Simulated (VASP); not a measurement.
**SnTe in VASP: one cell, several levels of theory**

Rocksalt SnTe is computed at one geometry. Runs: PBE, r2SCAN.

Code: VASP 6.6.1. PAW datasets, plane waves. Computed at 0 K without zero-point motion; spin polarisation is off.

### 1 Starting point

The cell comes from an earlier relaxation with r2SCAN in another program.

The symmetry is Fm-3m (No. 225, cubic); conventional cell a = 6.379 Å, 32.44 Å³ an atom. Around Sn lie 6 Te at 3.19 Å; around Te lie 6 Sn at 3.19 Å.

As a file:

```cif
data_structure
_symmetry_space_group_name_H-M 'P 1'
_symmetry_Int_Tables_number 1
_cell_length_a 4.5104
_cell_length_b 4.5104
_cell_length_c 4.5104
_cell_angle_alpha 60.000
_cell_angle_beta 60.000
_cell_angle_gamma 60.000
_cell_volume 64.88
loop_
_atom_site_label
_atom_site_type_symbol
_atom_site_fract_x
_atom_site_fract_y
_atom_site_fract_z
_atom_site_occupancy
Sn1 Sn 0.00000 0.00000 0.00000 1
Te1 Te 0.50000 0.50000 0.50000 1
```

### 2 PBE at this geometry

INCAR

```
ENCUT = 520.000000
SIGMA = 0.020000
EDIFF = 1.00e-07
GGA = PE
PREC = Accurate
IBRION = -1
ISIF = 2
ISMEAR = -1
NBANDS = 17
NELM = 120
NSW = 0
LASPH = .TRUE.
LCHARG = .FALSE.
LWAVE = .FALSE.
LREAL = .FALSE.
```

KPOINTS

```
KPOINTS created by Atomic Simulation Environment
0
Gamma
8 8 8
0 0 0
```

KPOINTS_OPT

```
special points
7
Reciprocal
0.0000000000 0.0000000000 0.0000000000 1
0.5000000000 0.0000000000 0.5000000000 1
0.6250000000 0.2500000000 0.6250000000 1
0.3750000000 0.3750000000 0.7500000000 1
0.5000000000 0.5000000000 0.5000000000 1
0.5000000000 0.2500000000 0.7500000000 1
0.0000000000 0.0000000000 0.5000000000 1
```

POSCAR

```
Sn Te
 1.0000000000000000
    -0.0000000000000000    3.1893303454483544    3.1893303454483544
     3.1893303454483544   -0.0000000000000000    3.1893303454483544
     3.1893303454483544    3.1893303454483544   -0.0000000000000000
 Sn  Te
   1   1
Cartesian
  0.0000000000000000 -0.0000000000000000 -0.0000000000000000
  3.1893303454483544  3.1893303454483544  3.1893303454483544
```

Potentials: the recommended PBE PAW datasets, 20 valence electrons in the neutral cell.

Started as:

```bash
$ mpirun -np 1 vasp_std
```

### 3 Single point with r2SCAN

INCAR

```
ENCUT = 520.000000
SIGMA = 0.020000
EDIFF = 1.00e-07
ALGO = Normal
METAGGA = R2SCAN
PREC = Accurate
IBRION = -1
ISIF = 2
ISMEAR = -1
NBANDS = 17
NELM = 120
NSW = 0
LASPH = .TRUE.
LCHARG = .TRUE.
LELF = .TRUE.
LWAVE = .FALSE.
LREAL = .FALSE.
```

KPOINTS is that of step 2.

KPOINTS_OPT is that of step 2.

POSCAR is that of step 2.

**Question.** What will these runs give? Wanted: for each run, gap; pressure.

As calculated:

| level | gap (eV) | pressure (GPa) |
| --- | --- | --- |
| PBE | 0.01 | 0.61 |
| r2SCAN | 0.14 | -0.10 |

**Reading.** The gap runs from 0.01 eV (PBE) to 0.14 eV (r2SCAN). Spin-orbit coupling is left out, though the cell holds Te (Z = 52); in an element this heavy it can shift bands and gaps by tenths of an eV. A measured gap is 0.18 eV (direct; 300 K; a printed reference work, textbook). The misses are: PBE -0.17, r2SCAN -0.04 eV; r2SCAN comes nearest. Levels not so marked lack spin-orbit coupling, so their miss is not the functional's alone. The calculation is for fixed nuclei; the measurement holds lattice motion too. The pressure is highest with PBE (0.6 GPa) and lowest with r2SCAN (-0.1 GPa), which orders the cells that they would relax to.

**Sources of the measured values.**

From a printed reference work, textbook, for a bulk crystal of SnTe at 300 K: band gap 0.18 eV (direct).

Wall time of the runs with 2 atoms in the input: PBE single point, 43 s; r2SCAN single point, 2.3 min. They ran on one MPI rank of Intel Xeon Platinum 8488C. The times give a sense of scale, and aren't a controlled comparison. The hosts were shared with other jobs.
